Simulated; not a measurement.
**YN single point**

input.yaml

```yaml
crystal:
  lattice:
    - [0.0, 2.435455, 2.435455]
    - [2.435455, 0.0, 2.435455]
    - [2.435455, 2.435455, 0.0]
  atoms:
    - { symbol: "Y", position: [0.0, 0.0, 0.0] }
    - { symbol: "N", position: [0.5, 0.5, 0.5] }
  symmetry: { tolerance: 0.0003 }
kpoints:
  mp_grid: { grid: [9, 9, 9], shift: [0, 0, 0] }
  band_path:
    path:
      - [0.0, 0.0, 0.0]
      - [0.5, 0.0, 0.5]
      - [0.625, 0.25, 0.625]
      - [0.375, 0.375, 0.75]
      - [0.0, 0.0, 0.0]
      - [0.5, 0.5, 0.5]
      - [0.5, 0.25, 0.75]
      - [0.5, 0.0, 0.5]
    npoints: 20
magnetization:
  spin_polarized: false
scf:
  occupations: { method: gaussian, width: 0.1395 }
  lower_state_search: "off"
  max_iter: 200
hamiltonian:
  pseudopotentials: { kind: paw }
  xc: r2scan
basis:
  ecutwfc: 500
  fft_grid_basis: typed
output:
  forces: true
  stress: true
  eigenvalues: true
  bader: true
  populations: true
  elf: true
  write_potential: true
  volumetric_format: npy
  dos:
    e_range: [-12, 8]
    de: 0.05
    projected: { site_lists: { "N": ["N"], "Y": ["Y"] } }
checkpoint:
  read: saved_state
```

Launched with:

```sh
dft run input.yaml --threads 1 --pin off --max-ram 2560MiB --backend cpu --events-out ev --progress --plain --runs-dir out
```

The run starts from an earlier solution of this cell. 

Excerpt of what it printed:

```
Free energy (F): -4248.4727 eV
Harris-Foulkes:  -4248.4727 eV  (|F-HF|=2.69e-9)
Internal energy: -4248.4727 eV  (E = F + TS)
E sigma→0 (E₀):  -4248.4727 eV
Entropy (-TS):    0.0000 eV (-0.003 meV/atom)
Fermi energy:    12.2924 eV
--- Per-component energies (eV) ---
  E_band       = -58.0902
  E_kinetic    = 438.5036
  E_local      = -598.6100  (includes V_loc(G=0)·N_el)
  E_nonlocal   = 94.0159
  E_hartree    = 184.9636
  E_xc         = -230.5258
  E_vxc        = -310.4171  (∫ρ·V_xc dr)
  E_paw        = -2970.0094  (= ΣΔE_a)
  E_vpaw       = -68.5302  (= ΣTr[D̂ρ^β])
  E_aug_tail   = 0.0000  (compensation charges beyond the density's cutoff)
  E_vtau       = 17.0197  (kinetic-family band-sum trace: ∫τ·v_τ [+ j·A + Jᵃ·Aᵃ] dr)
  E_ewald      = -1166.6271
  E_core_change = -0.1835  (= ΣΔE_core)
  E_smearing   =  0.0000  (= −TS)
--- Stress (GPa, compression-positive) ---
        2.6798       0.0000       0.0000
        0.0000       2.6798       0.0000
        0.0000       0.0000       2.6798
  P = ⅓ Tr σ = 2.6798 GPa (26.798 kbar)
--- Löwdin populations: 2 sites ---
  site symbol       q [e]
     0      Y     10.1319
     1      N      5.8145
  spilling = 0.0033 (of n_electrons = 16.0000)
--- Bader charges: 2 sites ---
  site symbol  charge [e]  shift [e]
     0      Y      1.9625     0.0002
     1      N     -1.9625     0.0002
```

Origin: a known structure type with other elements, at an estimated volume, so it need not be a known compound.

(1) How long did it run, and on what?

Results:

(1) It took 14 s on 1 thread of Arm Neoverse V2, on a shared host, peak memory 0.39 GiB, starting from a saved density.
